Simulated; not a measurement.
# ZnSnN2: a trial structure relaxed, part 2 of 2

Where does this trial cell of ZnSnN2 go when cell and atoms are let free?

DFT PBE, scalar-relativistic, plane waves, PAW.

**5. Relaxation on the finer mesh**

The end of the coarse run is made exact in the group found at a tolerance of 0.06 Å and reduced to its primitive cell.

Contents of input.yaml:

```yaml
crystal:
  lattice:
    - [3.2069889849, 0.0, 0.0]
    - [-1.6034944925, 2.7773339306, 0.0]
    - [0.0, 0.0, 6.3384883676]
  atoms:
    - { symbol: Zn, position: [0.6666666667, 0.3333333333, 0.5] }
    - { symbol: Sn, position: [0.3333333333, 0.6666666667, 0.0] }
    - { symbol: "N", position: [0.3333333333, 0.6666666667, 0.6719592646] }
    - { symbol: "N", position: [0.3333333333, 0.6666666667, 0.3280407354] }
basis:
  ecutwfc: 420
kpoints:
  mp_grid: { grid: [18, 18, 8] }
hamiltonian:
  xc: pbe
scf:
  occupations: { method: gaussian, width: 0.1 }
output:
  forces: true
  stress: true
  eigenvalues: true
  write_density: true
  write_potential: true
  elf: true
  volumetric_format: npy
relax:
  adjacent_minimum: "off"
  f_tol: 0.01
  max_steps: 80
  cell: { stress_tol: 0.05 }
```

Run with:

```console
$ dft run input.yaml --threads 1 --pin off --max-ram 2048MiB --backend cpu --events-out ev --progress --plain --runs-dir out
```

Standard output:

```text
Warning: RAYON_NUM_THREADS=1 ignored (pool sized by the plan → 1); use --threads N
Engine: dft, aarch64-unknown-linux-gnu
Pseudopotentials: kind: paw
Pseudopotential: Zn, paw, valence charge 12, recommended cutoff 420 eV (normal), Zn.paw
Pseudopotential: Sn, paw, valence charge 14, recommended cutoff 420 eV (normal), Sn.paw
Pseudopotential: N, paw, valence charge 5, recommended cutoff 420 eV (normal), N.paw
Functional definition: PBE
  parameter kappa = 0.804
  parameter beta = 0.06672455060314922
  exchange = pbe_x(kappa = kappa, mu = beta*pi^2/3)
  correlation = pbe_c(beta = beta)
Crystal: 4 atoms, lattice volume = 56.456 Å³
Basis set: ecut = 420 eV, 1113 PW (Γ), exchange–correlation on 48×48×90 points (8 copies of the dense FFT grid, shifted against one another)
Bands: 22, of which v1, the nominal top of the filled ones, is band 18 counted from 1 (17 counted from 0)
Symmetry: 12 space group operations
Space group: P-6m2 (ITA 187), of the structure as read, at distance tolerance 3.8e-5 Å
k-points: 185 of 2592 (time reversal used)
Non-local potential: Zn, projectors of the file, l = 0: 2, l = 1: 2, l = 2: 3, l = 3: 1
Non-local potential: Sn, projectors of the file, l = 0: 2, l = 1: 2, l = 2: 2, l = 3: 2
Non-local potential: N, projectors of the file, l = 0: 2, l = 1: 2, l = 2: 1
PAW form: soft (Blöchl's): semilocal exchange-correlation on the pseudo side does not see the compensation charge
PAW one-centre angular grid: Zn, 590 points (default); XC on 64 Gauss nodes
PAW one-centre angular grid: Sn, 590 points (default); XC on 64 Gauss nodes
PAW one-centre angular grid: N, 110 points (default); XC on 64 Gauss nodes
Initial density: superposition of atomic densities (neutral atoms: chi_scale 0, normalization atom), corrected by the library's trained network
Initial wavefunctions: pseudopotential atomic-orbital guess
Functional: x = pbe(κ = 0.804, μ = 0.2195149727645171), c = pbe(β = 0.06672455060314922)
SCF iter   1: F=—  HF=-10107.100185 eV  |F-HF|=—  |Δ(HF+E_count)|=         —  Δρ=1.19e-2  dr2=4.48e-2  ethr=1.77e-3  ⟨swp⟩=5.8  Hψ=19852  notcnv=0
preconditioner: auto → Kerker (q_TF=auto, 2.531 Å⁻¹)  [metal: Δε(μ)=0.004 eV  Ē_g=13.830 eV  σ=0.100 eV  W_gap=0.02  n_scr=22 (ndim 8)  ℏωp=29.7 eV  f_vac=0.000  D(μ)=3.65/eV (n_scr^D=36)]
SCF iter   2: F=—  HF=-10107.091839 eV  |F-HF|=—  |Δ(HF+E_count)|=   8.35e-3  Δρ=5.96e-3  dr2=1.44e-2  ethr=1.24e-4  ⟨swp⟩=1.0  Hψ=5550  notcnv=0
SCF iter   3: F=—  HF=-10107.088375 eV  |F-HF|=—  |Δ(HF+E_count)|=   3.46e-3  Δρ=8.15e-4  dr2=4.85e-4  ethr=4.00e-5  ⟨swp⟩=2.3  Hψ=6103  notcnv=0
SCF iter   4: F=—  HF=-10107.088263 eV  |F-HF|=—  |Δ(HF+E_count)|=   1.12e-4  Δρ=3.92e-4  dr2=2.28e-4  ethr=1.35e-6  ⟨swp⟩=2.0  Hψ=6634  notcnv=0
SCF iter   5: F=—  HF=-10107.088234 eV  |F-HF|=—  |Δ(HF+E_count)|=   2.89e-5  Δρ=2.23e-4  dr2=2.25e-5  ethr=6.34e-7  ⟨swp⟩=2.0  Hψ=5738  notcnv=0
SCF iter   6: F=—  HF=-10107.088207 eV  |F-HF|=—  |Δ(HF+E_count)|=   2.76e-5  Δρ=8.46e-5  dr2=6.55e-6  ethr=6.26e-8  ⟨swp⟩=2.0  Hψ=6076  notcnv=0
SCF iter   7: F=—  HF=-10107.088207 eV  |F-HF|=—  |Δ(HF+E_count)|=   1.64e-7  Δρ=2.98e-5  dr2=8.22e-7  ethr=1.82e-8  ⟨swp⟩=2.1  Hψ=5629  notcnv=0
SCF iter   8: F=-10107.088207 eV  HF=-10107.088207 eV  |F-HF|=1.73e-8  |Δ(HF+E_count)|=   3.28e-7  Δρ=7.09e-6  dr2=3.37e-8  ethr=2.78e-10  ⟨swp⟩=7.2  Hψ=28557  notcnv=0
the search or the solves at the SCF's close seem to have found levels that the self-consistency loop had missed (the run counts 1). By its estimate they hold under 1e-12 electrons; where the run keeps them, the occupations were computed again with them
SCF 1 converged in 8 iterations: F = -10107.088207 eV  dr2 = 3.37e-8
relax step   1: F+E_penalty+E_count = -10107.08820703 eV  Δ(F+E_penalty+E_count) = +0.000e0 eV  max|allowed force component| = 9.917e-2 eV/Å  Δτ_max = 0.0000 Å  P = +0.383 GPa  Ω = 56.456 Å³  (8 SCF iters, dr2 threshold 1.00e-7 eV, accepted)
Crystal: 4 atoms, lattice volume = 56.518 Å³
Initial density: handed on by an earlier stage of this run
Initial wavefunctions: those handed on with the density
iter 1 solved again at ethr=4.05e-6 eV; its pass at ethr=3.10e-3 eV (dr2=1.46e-3 eV) is discarded
SCF iter   1: F=—  HF=-10107.089768 eV  |F-HF|=—  |Δ(HF+E_count)|=         —  Δρ=1.25e-3  dr2=1.46e-3  ethr=4.05e-6  ⟨swp⟩=2.5  Hψ=23209  notcnv=0
preconditioner: auto → Kerker (q_TF=auto, 2.531 Å⁻¹)  [metal: Δε(μ)=0.008 eV  Ē_g=13.810 eV  σ=0.100 eV  W_gap=0.04  n_scr=22 (ndim 8)  ℏωp=29.6 eV  f_vac=0.000  D(μ)=3.67/eV (n_scr^D=36)]
SCF iter   2: F=—  HF=-10107.089582 eV  |F-HF|=—  |Δ(HF+E_count)|=   1.86e-4  Δρ=4.93e-4  dr2=3.35e-4  ethr=4.05e-6  ⟨swp⟩=1.0  Hψ=4070  notcnv=0
SCF iter   3: F=—  HF=-10107.089515 eV  |F-HF|=—  |Δ(HF+E_count)|=   6.65e-5  Δρ=1.92e-4  dr2=3.56e-5  ethr=9.32e-7  ⟨swp⟩=2.1  Hψ=5978  notcnv=0
SCF iter   4: F=—  HF=-10107.089508 eV  |F-HF|=—  |Δ(HF+E_count)|=   7.67e-6  Δρ=7.18e-5  dr2=5.92e-6  ethr=9.89e-8  ⟨swp⟩=2.0  Hψ=5222  notcnv=0
iter 5 did not close the SCF: its close was put off for the readings that it lacked (scf_convergence_deferred on its scf_iter line)
SCF iter   5: F=-10107.089506 eV  HF=-10107.089506 eV  |F-HF|=1.21e-7  |Δ(HF+E_count)|=   1.28e-6  Δρ=2.19e-5  dr2=2.34e-7  ethr=1.64e-8  ⟨swp⟩=2.6  Hψ=6147  notcnv=0
SCF iter   6: F=-10107.089506 eV  HF=-10107.089506 eV  |F-HF|=1.50e-8  |Δ(HF+E_count)|=   3.87e-8  Δρ=5.46e-6  dr2=2.60e-8  ethr=6.49e-10  ⟨swp⟩=7.1  Hψ=27966  notcnv=0
SCF 2 converged in 6 iterations: F = -10107.089506 eV  dr2 = 2.60e-8
relax step   2: F+E_penalty+E_count = -10107.08950635 eV  Δ(F+E_penalty+E_count) = -1.299e-3 eV  max|allowed force component| = 8.721e-2 eV/Å  Δτ_max = 0.0015 Å  P = +0.053 GPa  Ω = 56.518 Å³  energy of the carried Pulay correction = -1.554e-4 eV  (6 SCF iters, dr2 threshold 4.00e-7 eV, accepted)
Crystal: 4 atoms, lattice volume = 56.389 Å³
iter 1 solved again at ethr=1.93e-5 eV; its pass at ethr=3.10e-3 eV (dr2=6.94e-3 eV) is discarded
SCF iter   1: F=—  HF=-10107.092293 eV  |F-HF|=—  |Δ(HF+E_count)|=         —  Δρ=2.52e-3  dr2=6.78e-3  ethr=1.93e-5  ⟨swp⟩=2.6  Hψ=23865  notcnv=0
preconditioner: auto → Kerker (q_TF=auto, 2.532 Å⁻¹)  [metal: Δε(μ)=0.004 eV  Ē_g=13.807 eV  σ=0.100 eV  W_gap=0.02  n_scr=22 (ndim 8)  ℏωp=29.7 eV  f_vac=0.000  D(μ)=3.23/eV (n_scr^D=36)]
SCF iter   2: F=—  HF=-10107.091509 eV  |F-HF|=—  |Δ(HF+E_count)|=   7.83e-4  Δρ=1.01e-3  dr2=1.74e-3  ethr=1.88e-5  ⟨swp⟩=1.0  Hψ=4070  notcnv=0
SCF iter   3: F=—  HF=-10107.091270 eV  |F-HF|=—  |Δ(HF+E_count)|=   2.39e-4  Δρ=5.30e-4  dr2=2.71e-4  ethr=4.82e-6  ⟨swp⟩=2.3  Hψ=5396  notcnv=0
SCF iter   4: F=—  HF=-10107.091199 eV  |F-HF|=—  |Δ(HF+E_count)|=   7.16e-5  Δρ=1.75e-4  dr2=4.31e-5  ethr=7.53e-7  ⟨swp⟩=2.0  Hψ=5390  notcnv=0
SCF iter   5: F=—  HF=-10107.091189 eV  |F-HF|=—  |Δ(HF+E_count)|=   9.48e-6  Δρ=5.63e-5  dr2=1.95e-6  ethr=1.20e-7  ⟨swp⟩=2.5  Hψ=5834  notcnv=0
SCF iter   6: F=-10107.091189 eV  HF=-10107.091189 eV  |F-HF|=3.94e-8  |Δ(HF+E_count)|=   3.43e-7  Δρ=1.48e-5  dr2=1.82e-7  ethr=1.11e-9  ⟨swp⟩=10.3  Hψ=32263  notcnv=0
SCF 3 converged in 6 iterations: F = -10107.091189 eV  dr2 = 1.82e-7
  Residual-converged pass: ⟨swp⟩=1.0  Hψ=4813  notcnv=0  max |occ|·‖R‖ = 7.1e-9 eV (tolerance 1.0e-8 eV)  dr2=1.82e-7  dr2_onsite=2.94e-8  max |Δocc| = 1.8e-10
relax step   3: F+E_penalty+E_count = -10107.09118886 eV  Δ(F+E_penalty+E_count) = -1.683e-3 eV  max|allowed force component| = 3.652e-2 eV/Å  Δτ_max = 0.0052 Å  P = -0.112 GPa  Ω = 56.389 Å³  energy of the carried Pulay correction = +1.691e-4 eV  (6 SCF iters, dr2 threshold 4.00e-7 eV, accepted)
Crystal: 4 atoms, lattice volume = 56.367 Å³
iter 1 solved again at ethr=1.24e-7 eV; its pass at ethr=3.10e-3 eV (dr2=4.47e-5 eV) is discarded
SCF iter   1: F=—  HF=-10107.091422 eV  |F-HF|=—  |Δ(HF+E_count)|=         —  Δρ=2.25e-4  dr2=4.29e-5  ethr=1.24e-7  ⟨swp⟩=2.0  Hψ=22971  notcnv=0
preconditioner: auto → Kerker (q_TF=auto, 2.532 Å⁻¹)  [metal: Δε(μ)=0.004 eV  Ē_g=13.816 eV  σ=0.100 eV  W_gap=0.02  n_scr=22 (ndim 8)  ℏωp=29.7 eV  f_vac=0.000  D(μ)=3.35/eV (n_scr^D=36)]
SCF iter   2: F=—  HF=-10107.091409 eV  |F-HF|=—  |Δ(HF+E_count)|=   1.32e-5  Δρ=1.22e-4  dr2=1.68e-5  ethr=1.19e-7  ⟨swp⟩=1.0  Hψ=4070  notcnv=0
SCF iter   3: F=—  HF=-10107.091407 eV  |F-HF|=—  |Δ(HF+E_count)|=   1.68e-6  Δρ=5.49e-5  dr2=3.11e-6  ethr=4.67e-8  ⟨swp⟩=2.2  Hψ=5522  notcnv=0
SCF iter   4: F=—  HF=-10107.091407 eV  |F-HF|=—  |Δ(HF+E_count)|=   7.33e-7  Δρ=2.02e-5  dr2=4.52e-7  ethr=8.64e-9  ⟨swp⟩=2.0  Hψ=5668  notcnv=0
iter 5 did not close the SCF: its close was put off for the readings that it lacked (scf_convergence_deferred on its scf_iter line)
SCF iter   5: F=-10107.091407 eV  HF=-10107.091407 eV  |F-HF|=5.01e-9  |Δ(HF+E_count)|=   4.16e-8  Δρ=5.65e-6  dr2=2.24e-8  ethr=1.25e-9  ⟨swp⟩=2.9  Hψ=6579  notcnv=0
SCF iter   6: F=-10107.091407 eV  HF=-10107.091407 eV  |F-HF|=3.64e-10  |Δ(HF+E_count)|=  7.13e-10  Δρ=1.89e-6  dr2=2.68e-9  ethr=6.23e-11  ⟨swp⟩=6.2  Hψ=25779  notcnv=0
SCF 4 converged in 6 iterations: F = -10107.091407 eV  dr2 = 2.68e-9
relax step   4: F+E_penalty+E_count = -10107.09140663 eV  Δ(F+E_penalty+E_count) = -2.178e-4 eV  max|allowed force component| = 1.608e-2 eV/Å  Δτ_max = 0.0021 Å  P = +0.001 GPa  Ω = 56.367 Å³  energy of the carried Pulay correction = +2.241e-4 eV  (6 SCF iters, dr2 threshold 2.38e-7 eV, accepted)
Crystal: 4 atoms, lattice volume = 56.399 Å³
iter 1 solved again at ethr=1.55e-7 eV; its pass at ethr=3.10e-3 eV (dr2=5.58e-5 eV) is discarded
SCF iter   1: F=—  HF=-10107.091375 eV  |F-HF|=—  |Δ(HF+E_count)|=         —  Δρ=2.34e-4  dr2=5.71e-5  ethr=1.55e-7  ⟨swp⟩=2.3  Hψ=22792  notcnv=0
preconditioner: auto → Kerker (q_TF=auto, 2.532 Å⁻¹)  [metal: Δε(μ)=0.004 eV  Ē_g=13.814 eV  σ=0.100 eV  W_gap=0.02  n_scr=22 (ndim 8)  ℏωp=29.7 eV  f_vac=0.000  D(μ)=3.36/eV (n_scr^D=36)]
SCF iter   2: F=—  HF=-10107.091362 eV  |F-HF|=—  |Δ(HF+E_count)|=   1.32e-5  Δρ=1.17e-4  dr2=1.72e-5  ethr=1.55e-7  ⟨swp⟩=1.0  Hψ=4070  notcnv=0
SCF iter   3: F=—  HF=-10107.091359 eV  |F-HF|=—  |Δ(HF+E_count)|=   2.55e-6  Δρ=2.66e-5  dr2=1.40e-6  ethr=4.79e-8  ⟨swp⟩=1.3  Hψ=4132  notcnv=0
SCF iter   4: F=—  HF=-10107.091360 eV  |F-HF|=—  |Δ(HF+E_count)|=   4.79e-7  Δρ=2.16e-5  dr2=2.16e-7  ethr=3.89e-9  ⟨swp⟩=2.0  Hψ=5849  notcnv=0
SCF iter   5: F=—  HF=-10107.091360 eV  |F-HF|=—  |Δ(HF+E_count)|=   9.82e-8  Δρ=6.09e-6  dr2=3.37e-8  ethr=5.99e-10  ⟨swp⟩=2.0  Hψ=5981  notcnv=0
SCF iter   6: F=-10107.091360 eV  HF=-10107.091360 eV  |F-HF|=1.33e-9  |Δ(HF+E_count)|=   2.54e-9  Δρ=1.99e-6  dr2=3.35e-9  ethr=4.49e-11  ⟨swp⟩=8.0  Hψ=24031  notcnv=0
SCF 5 converged in 6 iterations: F = -10107.091360 eV  dr2 = 3.35e-9
relax step   5: F+E_penalty+E_count = -10107.09135982 eV  Δ(F+E_penalty+E_count) = +4.681e-5 eV  max|allowed force component| = 3.780e-4 eV/Å  Δτ_max = 0.0018 Å  P = -0.018 GPa  Ω = 56.399 Å³  energy of the carried Pulay correction = +1.436e-4 eV  (6 SCF iters, dr2 threshold 1.62e-8 eV, accepted)
Initial wavefunctions: pseudopotential atomic-orbital guess (no wavefunctions were taken with the density)
iter 1 solved again at ethr=1.93e-7 eV; its pass at ethr=3.10e-3 eV (dr2=6.95e-5 eV) is discarded
SCF iter   1: F=—  HF=-10107.091148 eV  |F-HF|=—  |Δ(HF+E_count)|=         —  Δρ=1.21e-4  dr2=2.40e-7  ethr=1.93e-7  ⟨swp⟩=2.5  Hψ=28986  notcnv=0
preconditioner: auto → Kerker (q_TF=auto, 2.532 Å⁻¹)  [metal: Δε(μ)=0.003 eV  Ē_g=13.814 eV  σ=0.100 eV  W_gap=0.01  n_scr=22 (ndim 8)  ℏωp=29.7 eV  f_vac=0.000  D(μ)=3.37/eV (n_scr^D=36)]
SCF iter   2: F=—  HF=-10107.091191 eV  |F-HF|=—  |Δ(HF+E_count)|=   4.32e-5  Δρ=6.16e-5  dr2=6.37e-8  ethr=6.67e-10  ⟨swp⟩=2.2  Hψ=7454  notcnv=0
SCF iter   3: F=—  HF=-10107.091209 eV  |F-HF|=—  |Δ(HF+E_count)|=   1.84e-5  Δρ=3.23e-6  dr2=2.12e-9  ethr=1.77e-10  ⟨swp⟩=2.0  Hψ=6456  notcnv=0
SCF iter   4: F=—  HF=-10107.091210 eV  |F-HF|=—  |Δ(HF+E_count)|=   4.91e-9  Δρ=9.30e-7  dr2=4.62e-10  ethr=5.90e-12  ⟨swp⟩=2.0  Hψ=6053  notcnv=0
SCF iter   5: F=—  HF=-10107.091210 eV  |F-HF|=—  |Δ(HF+E_count)|=  1.82e-12  Δρ=4.94e-7  dr2=2.03e-10  ethr=1.28e-12  ⟨swp⟩=1.4  Hψ=5104  notcnv=0
SCF iter   6: F=-10107.091210 eV  HF=-10107.091210 eV  |F-HF|=1.46e-11  |Δ(HF+E_count)|=  3.20e-10  Δρ=1.39e-7  dr2=3.45e-11  ethr=1.00e-12  ⟨swp⟩=5.7  Hψ=20285  notcnv=0
SCF 6 converged in 6 iterations: F = -10107.091210 eV  dr2 = 3.45e-11
relax step   6: F+E_penalty+E_count = -10107.09120950 eV  Δ(F+E_penalty+E_count) = +1.503e-4 eV  max|allowed force component| = 3.967e-4 eV/Å  Δτ_max = 0.0000 Å  P = -0.016 GPa  Ω = 56.399 Å³  stress off target by 2.17e-2 GPa  SCF on the basis re-selected at this cell (its energy is not comparable with the rows above)  (6 SCF iters)
basis re-selected at this cell: Δ(F+E_penalty+E_count) = +1.503e-4 eV, ΔP = +0.002 GPa vs the last step (what re-selecting the basis moved, of the pressure what is left beyond the Pulay correction that the steps carried, after the strain that the cell walked since its last selection, with what the two solves' SCF thresholds leave and, on support functions, any second-order correction that the steps lacked; it is no measure of the basis error at this ecutwfc). This SCF's stress stands 2.17e-2 GPa from its target on what of the cell is left free (relax.cell.stress_tol is 5.00e-2 GPa) and its largest allowed force component is 3.97e-4 eV/Å (relax.f_tol is 1.00e-2 eV/Å): within both
SCF converged after 6 iterations
Free energy (F): -10107.091210 eV
Harris-Foulkes:  -10107.091210 eV  (|F-HF|=1.46e-11)
Internal energy: -10107.074377 eV  (E = F + TS)
E sigma→0 (E₀):  -10107.082793 eV
Entropy (-TS):   -0.016833 eV (-4.208 meV/atom)
Fermi energy:    9.394155 eV
--- Per-component energies (eV) ---
  E_band       = -24.976995
  E_kinetic    = 568.438560
  E_local      = -2867.546938  (includes V_loc(G=0)·N_el)
  E_nonlocal   = 675.548786
  E_hartree    = 1343.117253
  E_xc         = -636.264160
  E_vxc        = -296.262226  (∫ρ·V_xc dr)
  E_paw        = -6219.058182  (= ΣΔE_a)
  E_vpaw       = -791.389556  (= ΣTr[D̂ρ^β])
  E_aug_tail   = -0.000197  (compensation charges beyond the density's cutoff)
  E_ewald      = -2971.309499
  E_smearing   = -0.016833  (= −TS)
  E_closure    = 0.000000  (closes the sum)
  Σ components = -10107.091210   (vs F -10107.091210, Δ=0.00e0)
--- Forces (eV/Å), atoms counted from 1 ---
  atom   1  Zn     0.00000000     0.00000000     0.00000000
  atom   2  Sn     0.00000000    -0.00000000     0.00000000
  atom   3  N     -0.00000000    -0.00000000     0.00039667
  atom   4  N     -0.00000000    -0.00000000    -0.00039667
  max |Σ_I F_I| component: 2.08e-17 eV/Å
--- Stress (GPa, compression-positive) ---
       -0.021686       0.000000       0.000000
       -0.000000      -0.021686      -0.000000
        0.000000      -0.000000      -0.003695
  P = ⅓ Tr σ = -0.0157 GPa (-0.157 kbar)
--- Band table (eV; the first three rows and the last of 185) ---
  k-point 0: bands = ["-12.0752", "-11.9997", "-11.9997", "-11.7179", "-11.7179", "-6.0114", "-3.9454", "-0.3339", "3.2424", "3.2424", "3.5771", "3.5771", "3.6099", "7.6141", "7.6523", "8.9508", "8.9508", "9.8627", "9.8627", "13.7091", "14.4665", "18.7856"]
  k-point 1: bands = ["-12.0741", "-11.9997", "-11.9997", "-11.7179", "-11.7179", "-5.9999", "-4.0213", "-0.1450", "3.2432", "3.2432", "3.5571", "3.5767", "3.5767", "6.5193", "8.7786", "8.9692", "8.9692", "9.8367", "9.8367", "13.4837", "14.7246", "18.8212"]
  k-point 2: bands = ["-12.0715", "-11.9997", "-11.9997", "-11.7179", "-11.7179", "-5.9700", "-4.1915", "0.3584", "3.2450", "3.2450", "3.3530", "3.5755", "3.5755", "5.5734", "9.0189", "9.0189", "9.7682", "9.7682", "9.8572", "13.0760", "15.2256", "18.7690"]
  k-point 184: bands = ["-11.9260", "-11.8992", "-11.8987", "-11.7987", "-11.7981", "-4.7308", "-3.1112", "3.0062", "3.3777", "3.6576", "3.6954", "3.7067", "4.8836", "5.5625", "5.6314", "6.0061", "6.1145", "7.0192", "9.7804", "10.4461", "13.2084", "17.2976"]
--- Relaxed structure (5 steps of the walk, 5 accepted, 1 SCFs on fresh bases) ---
  F+E_penalty+E_count = -10107.09120950 eV   max|allowed force component| = 3.967e-4 eV/Å   (the final SCF, on the basis selected at the relaxed cell)
  cell:  # Å, volume = 56.3989 Å³
    - [3.19507661691851, 2.876037587803614e-11, 0.0]
    - [-1.597538308484162, 2.7670175172746907, 0.0]
    - [0.0, 0.0, 6.379361778022229]
  atoms:
    - { symbol: Zn, position: [0.6666666666666667, 0.33333333333333337, 0.5000000000000001] }
    - { symbol: Sn, position: [0.3333333333333334, 0.6666666666666667, -8.55252948027438e-21] }
    - { symbol: N, position: [0.3333333333333334, 0.6666666666666667, 0.6702746088781619] }
    - { symbol: N, position: [0.3333333333333334, 0.6666666666666667, 0.3297253911218384] }
```

It took 2.2 min on 1 thread of Arm Neoverse V2, shared host; peak memory 0.54 GiB.

Step by step:

```
step  E - E(step 1) (eV/cell)  largest force component (eV/Å)  pressure (GPa)  volume (Å³)
   1                   0.0000                          0.0992            0.38        56.46
   2                  -0.0013                          0.0872            0.05        56.52
   3                  -0.0030                          0.0365           -0.11        56.39
   4                  -0.0032                          0.0161            0.00        56.37
   5                  -0.0032                          0.0004           -0.02        56.40
   6                  -0.0030                          0.0004           -0.02        56.40
```

Step 1 is the start. Step 6 repeats the geometry before it on a plane-wave basis chosen anew for that cell, so its energy need not be comparable with the rows above.

|  | before | after | change |
| --- | --- | --- | --- |
| a (Å) | 3.207 | 3.195 | -0.4 % |
| b (Å) | 3.207 | 3.195 | -0.4 % |
| c (Å) | 6.338 | 6.379 | +0.6 % |
| volume (Å³/atom) | 14.11 | 14.10 | -0.1 % |
| shortest distance (Å) | 2.079 | 2.103 | +1.2 % |
| space group (0.01 Å) | P-6m2 | P-6m2 | same |

The run keeps the 12 symmetry operations of the start, so it could not have lowered the symmetry.

Density in a lattice plane of the grid's cell (edges 3.20 and 6.38 Å, at 0.667 of the third edge), which holds Sn and N.

Ten even steps from '0' (0.06 e/Å³) to '9' (15.35 e/Å³):
```
001464100000
000111000000
000000000000
000000000000
000111000000
001121100000
001222100000
000111000000
000000000000
000000000000
000000000000
000111000000
001222100000
001121100000
000111000000
000000000000
000000000000
000111000000
001464100000
003797200000
```
Columns run along the first of these edges and rows up along the second, over one cell in 12 and 20 even steps from the bottom left corner. Atoms in the plane (fractional): Sn at (0.33, 1.00), N at (0.33, 0.67), N at (0.33, 0.33).

ELF in the same plane.

Values, 12 rows by 6 columns:
```
0.29 0.24 0.09 0.24 0.29 0.31
0.20 0.34 0.39 0.34 0.20 0.09
0.34 0.76 0.75 0.77 0.35 0.06
0.51 0.80 0.18 0.82 0.50 0.12
0.23 0.72 0.70 0.73 0.25 0.14
0.12 0.16 0.14 0.17 0.13 0.16
0.23 0.72 0.70 0.73 0.25 0.14
0.51 0.80 0.18 0.82 0.50 0.12
0.34 0.76 0.75 0.77 0.35 0.06
0.20 0.34 0.39 0.34 0.20 0.09
0.29 0.24 0.09 0.24 0.29 0.31
0.31 0.10 0.00 0.09 0.32 0.43
```
Columns run along the first of these edges and rows up along the second, over one cell in 6 and 12 even steps from the bottom left corner. Atoms in the plane (fractional): Sn at (0.33, 1.00), N at (0.33, 0.67), N at (0.33, 0.33).

Both are smooth fields of the valence electrons: close to the nuclei they are not physical.

The highest ELF values outside the cores: 0.85 in the shell around N, 0.6 Å from N.

**6. Results**

The summary covers parts 1 to 2. Changes of volume or cell count from the first structure of part 1.

| quantity | value |
| --- | --- |
| symmetry at the end (tolerance 0.05 Å) | space group P-6m2 (No. 187) |
| conventional cell | a = 3.195 Å, b = 3.195 Å, c = 6.379 Å, α = 90.00°, β = 90.00°, γ = 120.00° |
| volume | 14.10 Å³/atom |
| energy over the elements (uncorrected; H, N, O, F and Cl as molecules), grey Sn | +1.05 eV/atom |
| gap on the mesh | none (metal) |

What this shows: The space group P-6m2 (No. 187) is kept, and the volume per atom shrinks by 8.2 % from the first guess. With a positive formation energy it can't be a ground state. No finished test with a distortion of lower symmetry is shown, so the end may be a saddle point.
